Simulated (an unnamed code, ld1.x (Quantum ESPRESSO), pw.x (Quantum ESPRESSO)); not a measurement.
## Equation-of-state test of one TM potential (Nb)

niobium (Nb), norm-conserving Troullier–Martins (Kleinman–Bylander form), made with ld1.x (Quantum ESPRESSO) 7.5 (PBE, scalar-relativistic). Core [Kr], reference 4d4 5s1 5p0. Waves: 5p (bound, empty): rc 3.65 bohr; 4d (bound): rc 1.80 bohr; 4f channel at 0.25 Ry: rc 3.55 bohr; 5s (bound): rc 3.00 bohr. Local part: the s channel. Core correction: a·sin(br)/r model core inside 1.02 bohr.

Atomic tests: cutoffs needed: 35 Ry and 45 Ry (the cutoffs (Ry, on a coarse ladder) from which the occupation-weighted sum of valence levels, in a spherical-Bessel basis at the reference potential, stays within 10 and 1 mRy of its value at 400 Ry); ghost test: no extra level below or beside the all-electron valence levels (p, d, f, s tested) (spherical-Bessel basis up to 400 Ry, 20 bohr box); configuration tests: 2 of 7 tests not solved or not reliable.

Crystal test: diamond Nb in pw.x 7.5, no spin, 8³ k-points, Fermi–Dirac smearing 0.01 Ry, cutoffs 55/220 Ry. The reference is all-electron LAPW (unnamed code) with the same functional, mesh and smearing; V0 and B0 come from Birch–Murnaghan fits to the pressures at five volumes. Errors are pseudo minus all-electron; Δ is the rms difference of the E(V) curves that follow from these fits, minima aligned, over ±6 % about the mean V0. Mesh and smearing are coarse, so the numbers serve the comparison and aren't converged zero-temperature values; the lattice is a test structure that the element need not adopt.

| V (Å³/atom) | P all-electron (GPa) | P pseudo (GPa) |
| --- | --- | --- |
| 24.643 | 3.74 | 1.41 |
| 25.291 | 1.78 | -0.14 |
| 25.940 | 0.06 | -1.54 |
| 26.588 | -1.47 | -2.79 |
| 27.237 | -2.80 | -3.91 |

All-electron: a0 = 5.922 Å (V0 = 25.96 Å³/atom), B0 = 64.5 GPa.

Pseudopotential: mean pressure error (GPa): -1.66; a0 (Å): 5.866; a0 error (%): -0.95; B0 error (%): -10.1; Δ (meV/atom): 10.2. The largest radius (3.65 bohr) exceeds half the bond length (2.42 bohr), so the spheres overlap, which is one possible source of error among others. This is a poor potential for the solid. Atomic configuration tests: 2 of 7 tests not solved or not reliable.

Problem. At the middle volume, how do free energy and pressure move when the wave cutoff is lowered (ecutrho kept at four times it)?

Solution.

```csv
cutoff (Ry),shift of F (meV/atom),shift of P (GPa)
25,+1170.1,-25.41
33,+157.3,-5.38
44,+5.4,-0.34
```

The run at the middle volume (29 k-points, 14 iterations) took about 21 s on one core of a shared host (Neoverse-V1, 32 threads, 247 GiB, load 24).
